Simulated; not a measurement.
These are results of an electronic-structure code, DFT PBE, scalar-relativistic, plane waves, PAW, and for the lanthanide a 4f-in-core norm-conserving potential, not measurements. Settings: cutoff 630 eV, Γ-centred meshes spaced at most about 0.3 Å⁻¹, and about 0.25 Å⁻¹ or finer for metals (2π included), Gaussian smearing. No spin polarisation.

Each guess is relaxed in cell and atoms at zero pressure, on a coarse mesh first where it starts far from rest and then on a converged one. The steps can't lower the symmetry of the start, but it can rise. Energies are static (0 K, no zero-point motion).

Two unrelaxed guesses for DyGe3P:

A.

```yaml
crystal:
  lattice:
    - [4.25046, 0.00000, 0.00000]
    - [0.00000, 4.25046, 0.00000]
    - [0.00000, 0.00000, 5.38743]
  atoms:
    - { symbol: Dy, position: [0.00000, 0.00000, 0.00000] }
    - { symbol: Ge, position: [0.50000, 0.50000, 0.12010] }
    - { symbol: Ge, position: [0.00000, 0.50000, 0.52090] }
    - { symbol: Ge, position: [0.50000, 0.00000, 0.52090] }
    - { symbol: P, position: [0.50000, 0.50000, 0.68000] }
```

B.

```yaml
crystal:
  lattice:
    - [4.14245, 0.00000, 0.00000]
    - [0.00000, 4.14245, 0.00000]
    - [0.00000, 0.00000, 7.40526]
  atoms:
    - { symbol: Dy, position: [0.00000, 0.00000, 0.00000] }
    - { symbol: Ge, position: [0.50000, 0.50000, 0.83469] }
    - { symbol: Ge, position: [0.50000, 0.50000, 0.16531] }
    - { symbol: Ge, position: [0.00000, 0.00000, 0.50000] }
    - { symbol: P, position: [0.50000, 0.50000, 0.50000] }
```

Task: Which guess leads to the lower structure, and by how much?

Result: A ends lower, by 0.34 eV/atom. A: P4mm at 19.5 Å³/atom → P4mm at 22.3 Å³/atom; B: P4/mmm at 25.4 Å³/atom → P4/mmm at 21.6 Å³/atom. Counting Dy or Ge atoms around P (for each partner element, those within 1.25 times its shortest distance or 1.15 times the sum of covalent radii, where it is the nearest in units of that sum or under 1.3), the end of A has P 5 and the end of B has P 6. The end of A holds Ge–Ge nets (shortest 2.61 Å); in the end of B the shortest Ge–Ge distance is 2.72 Å, near bonding range too. End of A. Conventional cell: a = 3.993 Å, c = 6.994 Å. Around Dy lie 4 P at 2.91 Å and 4 Ge at 3.06 Å; Ge on a site of symmetry 4mm has 1 P at 2.31 Å and 4 Ge at 2.61 Å; P has 1 Ge at 2.31 Å and 4 Dy at 2.91 Å; 1 more site not described. End of B. Conventional cell: a = 3.796 Å, c = 7.502 Å. Dy has 8 Ge at 3.01 Å; around Ge on a site of symmetry 4mm lie 1 P at 2.39 Å, 1 Ge at 2.72 Å and 4 Dy at 3.01 Å; P has 2 Ge at 2.39 Å and 4 Ge at 2.68 Å; 1 more site not described.

Ends held by symmetry can be saddle points.

The lanthanide is trivalent by construction, without f bands, f moments or other valences.
